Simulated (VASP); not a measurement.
LiAu:

```xyz
4
Lattice="3.5662 0.0000 0.0000 -1.7831 3.0884 0.0000 0.0000 0.0000 4.6655" Properties=species:S:1:pos:R:3 pbc="T T T"
Li    0.0000    0.0000    0.0000
Li    0.0000    0.0000    2.3327
Au    0.0000    2.0589    1.1664
Au    1.7831    1.0295    3.4991
```

The cell was built by a generator and needn't be a form met in nature.

```yaml
Program: VASP 6.6.1
Task: relaxation of cell and atoms
Functional: PBE
Potentials_or_basis: VASP PAW PBE potentials, release 64 (Li_sv, Au)
Cutoff: 600 eV
k_mesh: 9 × 9 × 6
Occupations: methfessel-paxton, width 0.1 eV
Spin: no spin polarisation
```

At the start: pressure 24.2 GPa; volume 12.85 Å³/atom.

**Question.** Where does the relaxation end?

**Answer.** Over 13 steps the energy falls by 282.7 meV/atom and the volume is 18.13 Å³/atom (+41.1 %); space group P6_3/mmc (No. 194, to 0.05 Å).

The path:
```csv
step,energy change (eV),largest force (eV/Å),pressure (GPa),volume (Å³)
1,0.0000,0.0000,24.15,51.39
2,-1.0231,0.0000,1.72,67.17
3,-1.0321,0.0000,-0.78,71.92
4,-1.0373,0.0000,0.09,70.15
5,-1.0469,0.0000,0.12,70.35
6,-1.0726,0.0000,0.28,70.88
7,-1.1167,0.0000,0.34,71.75
8,-1.1079,0.0000,-0.51,72.68
9,-1.1305,0.0000,-0.03,72.24
10,-1.1307,0.0000,0.08,72.31
11,-1.1307,0.0000,0.11,72.28
12,-1.1307,0.0000,-0.15,72.78
13,-1.1308,0.0000,0.01,72.52
```

Final structure:
```
Li Au
1.0
     3.76958    0.00000    0.00000
    -1.88479    3.26455    0.00000
     0.00000    0.00000    5.89272
Li Au
2 2
Direct
  0.00000 0.00000 0.00000
  0.00000 0.00000 0.50000
  0.33333 0.66667 0.25000
  0.66667 0.33333 0.75000
```

Caveat: the cutoff is under 1.25 times the usual one of these potentials, so pressure, stress and relaxed cells hold a basis-set (Pulay) error; the volume moved by over 15 % at a fixed basis, so the end points are rough.

The PBE cell relaxation behind this (4 atoms in its input) took 17 min (wall time) on one MPI rank of Intel Xeon Platinum 8175M (Skylake/Cascade Lake). Launch command: `mpirun -np 1 vasp_std > vasp.out`. The host was shared with other jobs, which can slow a run.
